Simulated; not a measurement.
## Which starts lead to the lowest Be₃Te₄ cell?

Level of theory: DFT PBE, scalar-relativistic, plane waves, PAW. Each cell gets a short relaxation within its symmetry: 420 eV, a coarse mesh through Γ, smearing of 0.2 eV, at most 16 steps to 0.08 eV/Å and 0.8 GPa. No spin polarisation. Energies are free energies per atom, good to about 0.1 eV/atom between metallic cells, end volumes are rough, and groups of ends are read at 0.1 Å.

The candidates are structure types from databases with the species swapped, cells proposed by chemical analogy and random cells on Wyckoff sites, with guessed sizes.

| # | made from | sites | V start (Å³/atom) |
| --- | --- | --- | --- |
| 1 | proposed by analogy (P-4m2) | Be 2f, 1a; Te 2g, 2g | 22.3 |
| 2 | random sites (P4mm) | Be 1b, 2c; Te 4d | 27.1 |
| 3 | random sites (P4/mmm) | Be 1d, 2h; Te 2f, 1b, 1c | 23.1 |
| 4 | random sites (I-4m2) | Be 4e, 2d; Te 8h | 25.4 |
| 5 | random sites (P3m1) | Be 1a, 1a, 1b; Te 3d, 1a | 24.1 |
| 6 | W3N4 cell (Pm-3m) | Be 3c; Te 1b, 3d | 18.5 |
| 7 | proposed by analogy (P-43m) | Be 3c; Te 4e | 21.9 |
| 8 | random sites (F-43m) | Be 4a, 4d, 4c; Te 16e | 22.8 |
| 9 | random sites (F-43m) | Be 4b, 4c, 4a; Te 16e | 22.7 |
| 10 | random sites (P-6m2) | Be 2g, 1b; Te 1e, 3j | 24.9 |
| 11 | random sites (I-43m) | Be 6b; Te 8c | 21.9 |
| 12 | random sites (I4/mmm) | Be 4c, 2b; Te 8i | 23.3 |
| 13 | random sites (P6/mmm) | Be 3g; Te 2d, 1b, 1a | 25.7 |
| 14 | random sites (Cmmm) | Be 4k, 2a; Te 4g, 4j | 24.3 |
| 15 | Ti4H3 cell (P-42m) | Be 1a, 1c, 1d; Te 4n | 22.2 |
| 16 | proposed by analogy (I-42m) | Be 4d, 2b; Te 8i | 21.8 |
| 17 | random sites (P-3m1) | Be 3f; Te 2d, 1b, 1a | 27.7 |
| 18 | Zr4Al3 cell (P6/mmm) | Be 3f; Te 2e, 2d | 27.6 |
| 19 | proposed by analogy (Pmn2_1) | Be 2a, 4b; Te 2a, 4b, 2a | 21.8 |
| 20 | proposed by analogy (P6_3/m) | Be 6h; Te 2c, 6h | 21.8 |
| 21 | Sn3As4 cell (P-43m) | Be 3d; Te 4e | 25.1 |
| 22 | random sites (P6/mmm) | Be 2e, 1a; Te 4h | 22.7 |
| 23 | random sites (P6/mmm) | Be 3f; Te 4h | 24.1 |
| 24 | random sites (P6mm) | Be 3c; Te 3c, 1a | 24.8 |
| 25 | random sites (Im-3m) | Be 6b; Te 8c | 27.7 |
| 26 | random sites (P-62m) | Be 2c, 1a; Te 3f, 1b | 26.5 |
| 27 | random sites (P6/mmm) | Be 3f; Te 2c, 1a, 1b | 26.9 |
| 28 | random sites (R3m) | Be 9b; Te 3a, 9b | 24.6 |
| 29 | Ni3O4 cell (Cmmm) | Be 4f, 2a; Te 4h, 4i | 23.9 |
| 30 | random sites (P4/mmm) | Be 2f, 1a; Te 2e, 2g | 22.4 |
| 31 | Al4C3 cell (R-3m) | Be 6c, 3a; Te 6c, 6c | 18.5 |
| 32 | random sites (Amm2) | Be 4e, 2a; Te 8f | 26.3 |
| 33 | random sites (R3) | Be 9b; Te 3a, 9b | 23.2 |
| 34 | random sites (P4/mmm) | Be 2h, 1c; Te 4j | 22.7 |
| 35 | random sites (P-4m2) | Be 1c, 2g; Te 4i | 23.2 |

Question: What does the screen give?

Answer: The lowest end has space group Pmn2_1 (No. 31) and 24.1 Å³/atom; only candidate 19 reaches it. The lowest start before relaxing, candidate 7, ends close behind. 3 other ends lie within 0.1 eV/atom of it, so the top isn't resolved yet.

| # | E start (eV/atom) | E end (eV/atom) | end group | V end (Å³/atom) | finished | same end as |
| --- | --- | --- | --- | --- | --- | --- |
| 19 | 0.18 | 0.00 | Pmn2_1 | 24.1 | yes | - |
| 7 | 0.15 | 0.07 | P-43m | 24.5 | yes | - |
| 21 | 0.22 | 0.08 | P-43m | 24.3 | yes | 7 |
| 33 | 1.34 | 0.08 | R3m | 24.7 | yes | 7 |
| 1 | 0.15 | 0.09 | P-4m2 | 24.6 | yes | - |
| 16 | 0.17 | 0.09 | I-42m | 24.8 | yes | - |
| 31 | 0.65 | 0.14 | R-3m | 23.8 | yes | - |
| 20 | 0.42 | 0.15 | P6_3/m | 27.8 | yes | - |
| 15 | 0.33 | 0.25 | P-42m | 25.3 | yes | - |
| 29 | 0.48 | 0.35 | Cmmm | 21.3 | yes | - |
| 6 | 0.42 | 0.36 | Pm-3m | 20.9 | yes | - |
| 26 | 0.69 | 0.37 | P-62m | 33.9 | yes | - |
| 28 | 3.65 | 0.45 | R3m | 34.8 | yes | - |
| 23 | 0.98 | 0.46 | P6/mmm | 36.2 | yes | - |
| 14 | 3.22 | 0.49 | Cmmm | 29.5 | yes | - |
| 35 | 2.12 | 0.54 | P4/mmm | 30.3 | yes | - |
| 4 | 1.87 | 0.55 | I4/mmm | 30.0 | yes | - |
| 2 | 3.73 | 0.55 | P4mm | 30.4 | stopped early | - |
| 32 | 2.09 | 0.57 | Amm2 | 28.7 | yes | - |
| 17 | 0.68 | 0.57 | P-3m1 | 24.2 | yes | - |
| 11 | 2.31 | 0.73 | I-43m | 20.2 | yes | - |
| 18 | 1.37 | 0.74 | P6/mmm | 22.1 | stopped early | - |
| 12 | 3.52 | 0.79 | I4/mmm | 24.4 | stopped early | - |
| 30 | 1.40 | 0.79 | P4/mmm | 27.8 | yes | - |
| 10 | 1.82 | 0.85 | P-6m2 | 39.0 | yes | - |
| 13 | 2.60 | 0.87 | P6/mmm | 41.8 | yes | - |
| 5 | 6.04 | 0.87 | P3m1 | 39.8 | stopped early | - |
| 27 | 1.90 | 0.87 | P6/mmm | 41.6 | yes | 13 |
| 25 | 1.09 | 0.87 | Im-3m | 21.5 | yes | - |
| 24 | 1.25 | 0.88 | P6/mmm | 23.1 | yes | - |
| 34 | 6.06 | 0.91 | P4/mmm | 37.5 | yes | - |
| 22 | 2.30 | 0.98 | P6/mmm | 22.2 | stopped early | - |
| 8 | 3.15 | 1.09 | F-43m | 44.1 | yes | - |
| 9 | 3.13 | 1.09 | F-43m | 44.1 | yes | 8 |
| 3 | 4.87 | 1.51 | P4/mmm | 42.8 | yes | - |

Energies count from the lowest end; groups are read at 0.1 Å. Cells stopped early, at the step cap or the time limit, are upper bounds. Ends are matched loosely, so a merged end can be a slightly distorted copy, and ends listed apart can be strained forms of one structure.

No dispersion correction is applied, so the spacing and binding between layers, chains or molecules are poorly described (P-4m2), and this can change margins and order among such cells. These runs have no spin–orbit coupling, which can matter for Te. The runs shown took about 27 CPU minutes on AMD EPYC 7R43 64-Core Processor (Zen 3), a shared host. Some structure types and database cells were kept out of the candidates from the start, so a known form may be missing.
